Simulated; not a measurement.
**LiBH₄: reading a single point**

```xyz
12
Lattice="3.7391 0.0000 0.0000 -0.0697 3.7586 0.0000 0.0000 0.0000 18.0831" Properties=species:S:1:pos:R:3 pbc="T T T"
H     0.5618    2.7486    3.8072
H     2.6063    0.8094    0.4435
Li   -0.0371    3.7004    5.4596
Li   -0.0623    3.7050    2.1219
B    -0.0144    1.8192    3.8619
B     1.7228    0.0776    0.5515
H     2.9490    1.7944    4.8475
H     1.6703    3.0873    6.1479
H     2.9074    1.7548    2.8726
H     1.6381    3.1025    1.5410
H     0.9124    0.9453    3.7820
H     1.0028    0.9685    0.4701
```

Single point with RPBE, no spin polarisation. Cutoff 420 eV, PAW datasets, 5×5×1 (shifted by 0.5, 0.5, 0 steps) k mesh, cold filling (width 0.0191 eV).

Question: What is the formation energy?

Answer: 0.15 eV an atom against the elements' usual phases (free molecules for gases, crystals otherwise, with no correction for O₂ or N₂), so at this geometry it isn't bound against them. Relaxing would lower it.

Question: Where is the largest force?

Answer: The largest is on B5: 3.60 eV/Å, components (-1.63, -3.17, -0.50). It makes 168° with the line to a nearest neighbour, H1 at 1.09 Å, pointing away from it.

Question: How is the charge shared?

Answer: Bader charges in e: Li +0.90, B +1.58 to +1.65, H -0.73 to -0.54. In the mean B gives up most and H takes most.

Question: What happens at the Fermi level?

Answer: It is a metal on this mesh, though the bands barely overlap, with about 5.5 states/eV a cell as the mean within 0.25 eV of the Fermi level, mostly H s (50 %) and B p (38 %).

Origin: a slab in vacuum, so it need not be a known compound. Caveats: the exchange-correlation potential is rough where the density is thin; the Fermi level lies in a narrow band between gaps, which spin or distortion may split; the k mesh is coarse if the cell is a metal; atoms or cell far from equilibrium; forces of this functional can be a tenth off on these datasets; stress is the mean over slab and vacuum.

Cost: the run behind this (12 atoms in its input) took 1.8 min (wall time) on 2 threads (processor not recorded). The program was a development build.
